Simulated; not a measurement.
Theory: DFT PBE, scalar-relativistic, plane waves, PAW. Settings: cutoff 420 eV, Γ-centred meshes spaced at most about 0.3 Å⁻¹, and about 0.25 Å⁻¹ or finer for metals (2π included), Gaussian smearing. No spin polarisation.

These are static total energies at zero pressure.

Two relaxed structures of RbBi3:

A.

```
CELL_PARAMETERS angstrom
6.86039 0.00000 0.00000
-3.43020 5.94127 0.00000
0.00000 0.00000 3.43703
ATOMIC_POSITIONS crystal
Rb 0.00000 0.00000 0.50000
Bi 0.50000 0.00000 0.00000
Bi 0.50000 0.50000 0.00000
Bi 0.00000 0.50000 0.00000
```

B.

```
CELL_PARAMETERS angstrom
5.14997 0.00000 0.00000
0.00000 5.14997 0.00000
0.00000 0.00000 5.14997
ATOMIC_POSITIONS crystal
Rb 0.00000 0.00000 0.00000
Bi 0.00000 0.50000 0.50000
Bi 0.50000 0.00000 0.50000
Bi 0.50000 0.50000 0.00000
```

Question: Which form is favoured at zero pressure, and by what margin per atom?

Answer: A is lower, by 129 meV/atom. A has space group P6/mmm (No. 191), 35.0 Å³/atom and no gap on its mesh; B has the Cu3Au (L1_2) type, space group Pm-3m (No. 221), 34.1 Å³/atom and no gap. Counting all near atoms (those within 1.25 times the shortest distance at each site; a plus sign parts nearer from farther groups), A has Rb 2+12, Bi 6+4 and B has Rb 12, Bi 12. In A, around Rb lie 2 Rb at 3.44 Å and 12 Bi at 3.84 Å; Bi is surrounded by 6 Bi at 3.43–3.44 Å and 4 Rb at 3.84 Å. In B, around Rb lie 12 Bi at 3.64 Å; Bi has 4 Rb at 3.64 Å and 8 Bi at 3.64 Å. Both come from invented guesses. Checks on A: imaginary modes on a 1×1×2 q mesh (to 44i cm⁻¹).

These runs have no spin–orbit coupling, which can matter for Bi. Cells relaxed within their symmetry can be saddle points.
